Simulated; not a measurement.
Method: DFT PBE, scalar-relativistic, plane waves, PAW. All cells share a 420 eV cutoff and Γ-centred k meshes spaced about 0.3 Å⁻¹ or finer (0.25 for metals, 2π included). These runs have no spin polarisation.

These are static total energies at zero pressure.

Two forms of Sc₂TiN₃ were relaxed alike.

A.

Space group P-3m1 (No. 164). a = 3.114 Å, b = 3.114 Å, c = 7.671 Å, α = 90.00°, β = 90.00°, γ = 120.00°
| atom | site | symmetry | x | y | z |
| --- | --- | --- | --- | --- | --- |
| Sc | 2d | 3m. | 0.3333 | 0.6667 | 0.6699 |
| Ti | 1a | -3m. | 0.0000 | 0.0000 | 0.0000 |
| N | 2d | 3m. | 0.6667 | 0.3333 | 0.8447 |
| N | 1b | -3m. | 0.0000 | 0.0000 | 0.5000 |

B.

Space group Immm (No. 71). a = 3.110 Å, b = 4.416 Å, c = 9.372 Å, α = 90.00°, β = 90.00°, γ = 90.00°
| atom | site | symmetry | x | y | z |
| --- | --- | --- | --- | --- | --- |
| Sc | 4i | mm2 | 0.0000 | 0.0000 | 0.6667 |
| Ti | 2a | mmm | 0.0000 | 0.0000 | 0.0000 |
| N | 4j | mm2 | 0.5000 | 0.0000 | 0.8414 |
| N | 2d | mmm | 0.0000 | 0.5000 | 0.0000 |

Question: Which arrangement of the elements on these sites is preferred, and by what margin?

Answer: A is lower, by 8 meV/atom. The two share one framework of sites and differ in which element sits where. A has Sc and Ti ordered on rock salt sites, space group P-3m1 (No. 164), 10.7 Å³/atom and no gap on its mesh; B has Sc and Ti ordered on rock salt sites, space group Immm (No. 71), 10.7 Å³/atom and no gap. Counting N atoms around Sc and Ti (those within 1.25 times the shortest such distance or 1.15 times the sum of covalent radii, 1.27 where that leaves under three), A and B both have Sc 6, Ti 6. Both come from trial cells of a structure search.

For metals, differences of a few meV/atom aren't resolved. Trial moments fell under 0.15 μB along the way in P-3m1 and Immm; another start might hold them. With atoms moved at random, A and B came back.

Wall time of the runs, where recorded: PBE cell relaxation (4 runs, 6 atoms), 10 to 86 s each on one thread; PBE phonon run, 3.7 min on 3 threads. They ran on Intel Xeon 6975P-C (Granite Rapids). Launch command of the longest: `dft run input.yaml --threads 3 --pin off --max-ram 7680MiB --backend cpu --events-out ev --progress --plain --runs-dir out`. The times give a sense of scale, and aren't a controlled comparison. The hosts were shared, so the times are rough. The program was a development build.
